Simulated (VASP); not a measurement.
# Ga, self-consistent run: which settings are enough?

Ga, P1 (no. 1), 24 atoms in the cell. PBE; PAW potentials Ga_d (PBE set). VASP 6.6.1.

Wanted: energy within 2 meV/atom; forces within 0.01 eV/Å.

What the run is for: forces in a large cell; Cell repeated: 2 × 2 × 1.

POSCAR:
```
Ga
1.0
   -5.9848207012      5.9848207012      5.9848207012
    5.9848207012     -5.9848207012      5.9848207012
    2.9924103506      2.9924103506     -2.9924103506
Ga
24
Direct
    0.1837600000      0.3164450000      0.7581000000
    0.1925670000      0.8138080000      0.7511220000
    0.6815210000      0.3124600000      0.7472400000
    0.6841970000      0.8161550000      0.7452060000
    0.3087690000      0.3715020000      0.3676030000
    0.3199290000      0.8789660000      0.3832410000
    0.8118900000      0.3754890000      0.3760770000
    0.8117800000      0.8726100000      0.3717180000
    0.4421760000      0.1310520000      0.1439330000
    0.4338240000      0.6252690000      0.1262420000
    0.9391170000      0.1232810000      0.1229390000
    0.9365630000      0.6243920000      0.1195150000
    0.3759440000      0.1904200000      0.6295820000
    0.3770610000      0.6841910000      0.6188790000
    0.8777050000      0.1912580000      0.6278030000
    0.8743790000      0.6920480000      0.6275680000
    0.0619090000      0.4349860000      0.2525890000
    0.0559250000      0.9347840000      0.2422260000
    0.5636910000      0.4362450000      0.2504360000
    0.5638150000      0.9364490000      0.2460160000
    0.1203670000      0.0618620000      0.8719120000
    0.1216200000      0.5629840000      0.8712450000
    0.6265000000      0.0541950000      0.8623820000
    0.6235700000      0.5608320000      0.8673440000
```

The series start from Plane-wave cutoff (eV): 330; Projection operators (LREAL): Auto, ROPT -0.00025; Precision mode (PREC): Normal; Parallel layout: defaults; Program: vasp_std; Electronic algorithm: ALGO=Normal; Data layout and linear algebra: defaults. Each series keeps the choices made before it, and each single choice may use up half of a tolerance.

## Plane-wave cutoff (eV)

| Plane-wave cutoff (eV) | Energy less reference (meV/atom) | Forces, largest deviation (eV/Å) | SCF iterations | Time (s) |
|---|---|---|---|---|
| 260 | 14.1 | 0.009 | 19 | 18 |
| 280 | 0.7 | 0.008 | 20 | 20 |
| 330 | -0.7 | 0.004 | 20 | 23 |
| 370 | 0.2 | 0.006 | 20 | 23 |
| 460 (reference) | 0.0 | 0.000 | 20 | 28 |

Chosen: 460; the next looser run is off by more than half of the tolerance, so convergence isn't shown beyond this value.

## Projection operators (LREAL)

| Projection operators (LREAL) | Energy less reference (meV/atom) | Forces, largest deviation (eV/Å) | SCF iterations | Time (s) |
|---|---|---|---|---|
| Auto, ROPT -0.005 | 2.4 | 0.137 | 20 | 24 |
| Auto, ROPT -0.002 | 2.2 | 0.032 | 20 | 27 |
| Auto, ROPT -0.001 | 0.7 | 0.013 | 20 | 24 |
| Auto, ROPT -0.0005 | -0.6 | 0.001 | 20 | 24 |
| Auto, ROPT -0.00025 | -0.6 | 0.001 | 20 | 28 |
| Auto, ROPT -0.0001 | -0.3 | 0.000 | 20 | 29 |
| False (reference) | 0.0 | 0.000 | 20 | 35 |

Chosen: Auto, ROPT -0.0005, the loosest value from which every tighter one stays within half of the tolerance.

## Precision mode (PREC)

| Precision mode (PREC) | Energy less reference (meV/atom) | Forces, largest deviation (eV/Å) | SCF iterations | Time (s) |
|---|---|---|---|---|
| SingleN | -10.4 | 0.038 | 20 | 24 |
| Normal | 0.0 | 0.002 | 20 | 24 |
| Accurate (reference) | 0.0 | 0.000 | 20 | 42 |

Chosen: Normal.

## Parallel layout

| Parallel layout | Energy less reference (meV/atom) | Forces, largest deviation (eV/Å) | SCF iterations | Time (s) |
|---|---|---|---|---|
| defaults | 0.0 | 0.000 | 20 | 24 |
| NCORE=2 | 0.0 | 0.000 | 20 | 28 |
| NCORE=4 | 0.0 | 0.000 | 20 | 30 |
| NCORE=8 | 0.0 | 0.000 | 20 | 27 |
| NPAR=2 | 0.0 | 0.000 | 20 | 27 |

Chosen: defaults; no other choice that stays within half of the tolerance saves 30 % of the time.

## Program

| Program | Energy less reference (meV/atom) | Forces, largest deviation (eV/Å) | SCF iterations | Time (s) |
|---|---|---|---|---|
| vasp_std | 0.0 | 0.000 | 20 | 24 |
| vasp_gam | 0.0 | 0.000 | 20 | 23 |

Chosen: vasp_std.

## Electronic algorithm

| Electronic algorithm | Energy less reference (meV/atom) | Forces, largest deviation (eV/Å) | SCF iterations | Time (s) |
|---|---|---|---|---|
| ALGO=Normal | 0.0 | 0.000 | 20 | 24 |
| ALGO=Fast | 0.0 | 0.000 | 16 | 21 |
| ALGO=VeryFast | 0.0 | 0.001 | 23 | 21 |
| ALGO=All ISEARCH=1 | 0.0 | 0.001 | 23 | 27 |

Chosen: ALGO=Normal.

## Data layout and linear algebra

| Data layout and linear algebra | Energy less reference (meV/atom) | Forces, largest deviation (eV/Å) | SCF iterations | Time (s) |
|---|---|---|---|---|
| defaults | 0.0 | 0.000 | 20 | 24 |
| LPLANE=False | 0.0 | 0.000 | 20 | 26 |
| LSCALAPACK=False | 0.0 | 0.000 | 20 | 24 |
| LSCALU=True | 0.0 | 0.000 | 20 | 19 |

Chosen: defaults.

## All choices together

| Input | Energy less reference (meV/atom) | Forces, largest deviation (eV/Å) | Time (s) |
|---|---|---|---|
| the program's defaults (naive) | 1.0 | 0.094 | 8.4 |
| chosen settings | -0.5 | 0.002 | 24 |
| reference settings throughout | 0.0 | 0.000 | 31 |

The chosen settings stay within the tolerance of the reference run, but the reference itself isn't shown to be converged in: Plane-wave cutoff (eV).

## The input

INCAR:
```
SYSTEM = Ga
GGA = PE
ISMEAR = 1
SIGMA = 0.1
LWAVE = .FALSE.
LCHARG = .FALSE.
ISIF = 2
ISYM = 0
PREC = Normal
LASPH = .TRUE.
LREAL = Auto
ALGO = Normal
EDIFF = 1E-6
NELM = 120
GGA_COMPAT = .FALSE.
ENCUT = 460
ROPT = -0.0005
```

KPOINTS:
```
k-points
0
Gamma
  1 1 1
```

Commands:
```
cat potpaw_PBE.64/Ga_d/POTCAR > POTCAR
mpirun -np 8 vasp_std > vasp.out
```

Limits: Only the k mesh 1 × 1 × 1 was run, so its error is untested.

The chosen input took VASP 6.6.1 24 s on 8 cores (Intel Xeon Platinum 8488C (Sapphire Rapids)), a shared host.

## An input that fails: Gamma-only program on a mesh of k points

VASP's message: You are using the Gamma-point-only version with more than one k-point or some other non-Gamma k-point.

k mesh: 1 × 1 × 1 becomes 2 × 2 × 2.

Changes against the starting input:
```
- NELM = 120
+ NELM = 83
- vasp_std
+ vasp_gam
(KPOINTS)
-k-points
+Automatic mesh
-  1 1 1
+  2 2 2
+  0 0 0
```
